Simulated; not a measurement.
A first try at a comparison of enthalpies under pressure of two structures of Ba, using the program, Python API.

The script, `ba_transition.py`:
```python
"""Pressure at which two phases of Ba cross."""

import warnings

import dft as az
import numpy as np
from tabulate import tabulate


def fcc(first, a):
    return (
        az.Lattice.fcc(a)
        .space_group(225)
        .atom(first, (0, 0, 0))
        .primitive()
    )


def bcc(A, a):
    return (
        az.Lattice.bcc(a)
        .space_group(229)
        .atom(A, (0, 0, 0))
        .primitive()
    )


def solve(name, crystal, pressure=0.0):
    calc = crystal.calculation()
    calc = calc.functional("r2SCAN")
    calc = calc.basis(530)
    calc = calc.kpoints(spacing=0.14)
    calc = calc.occupations("fermi_dirac", width=0.05)
    calc = calc.relax(force_tolerance=0.01, max_steps=30, cell=True, pressure=pressure)
    return calc.run(threads=1, backend="cpu")


def volume_per_atom(outcome):
    return abs(np.linalg.det(outcome.lattice.cell_ang)) / len(outcome.lattice.sites)


def main() -> None:
    warnings.simplefilter("ignore", az.DeckWarning)

    phases = {}
    phases["fcc"] = fcc("Ba", 6.32)
    phases["bcc"] = bcc("Ba", 5.01)

    # enthalpy per atom at each pressure
    pressures = [0, 10, 20, 30]
    enthalpy, volume = {name: [] for name in phases}, {name: [] for name in phases}
    for p in pressures:
        for name, crystal in phases.items():
            o = solve(name, crystal, pressure=p)
            volume[name].append(volume_per_atom(o))
            enthalpy[name].append(o.report["energy_sigma0_ev"] / len(o.lattice.sites) + p * volume[name][-1])
    gap = np.array(enthalpy["bcc"]) - np.array(enthalpy["fcc"])
    rows = [(p, va, vb, 1000 * d) for p, va, vb, d in zip(pressures, volume["fcc"], volume["bcc"], gap)]
    print(tabulate(rows, headers=["P (GPa)", "V fcc (A^3/atom)", "V bcc (A^3/atom)", "H(bcc) - H(fcc) (meV/atom)"], floatfmt=".4f", tablefmt="simple"))
    crossings = [p0 - g0 * (p1 - p0) / (g1 - g0) for p0, p1, g0, g1 in zip(pressures, pressures[1:], gap, gap[1:]) if g0 * g1 < 0]
    print("crossing near", [round(float(p), 1) for p in crossings], "GPa") if crossings else print("no crossing in this range")


if __name__ == "__main__":
    main()
```

```console
$ python ba_transition.py
  P (GPa)    V fcc (A^3/atom)    V bcc (A^3/atom)    H(bcc) - H(fcc) (meV/atom)
---------  ------------------  ------------------  ----------------------------
        0             67.2125             65.0557                      -34.5375
       10             34.1306             35.9501                    18102.0889
       20             26.2368             28.2989                    41142.3974
       30             23.7508             24.4655                    21541.7898
crossing near [0.0] GPa
```

No error stopped it. What is wrong with the input all the same?

The fault: the PV term multiplies GPa by cubic angstrom with no conversion to eV. The change:

```diff
--- before
+++ after
@@ -55,3 +55,3 @@
             volume[name].append(volume_per_atom(o))
-            enthalpy[name].append(o.report["energy_sigma0_ev"] / len(o.lattice.sites) + p * volume[name][-1])
+            enthalpy[name].append(o.report["energy_sigma0_ev"] / len(o.lattice.sites) + p * volume[name][-1] / 160.21766)
     gap = np.array(enthalpy["bcc"]) - np.array(enthalpy["fcc"])
```

The mended script runs so:

```console
$ python ba_transition.py
  P (GPa)    V fcc (A^3/atom)    V bcc (A^3/atom)    H(bcc) - H(fcc) (meV/atom)
---------  ------------------  ------------------  ----------------------------
        0             67.2125             65.0557                      -34.5375
       10             34.1306             35.9501                       20.7487
       20             26.2368             28.2989                      157.3008
       30             23.7508             24.4655                      234.7176
crossing near [6.2] GPa
```

Reading the output:
- Total energies depend on the potentials; only differences at equal settings carry meaning.
- At a fixed pressure a relaxation lowers the enthalpy F + PV, while F alone can rise.
- Only these two structures are compared, at zero temperature and with their symmetry kept; either may be hypothetical, and another phase may be lower than both. Differences under 10 to 15 meV an atom lie within the error of mesh and functional.
- The cells are prototypes set up for this calculation and needn't exist.
- Finished in 2.1 min on 1 thread of AMD EPYC 9R45 96-Core Processor (Zen 5), with other jobs on the host, peak memory 0.73 GiB.
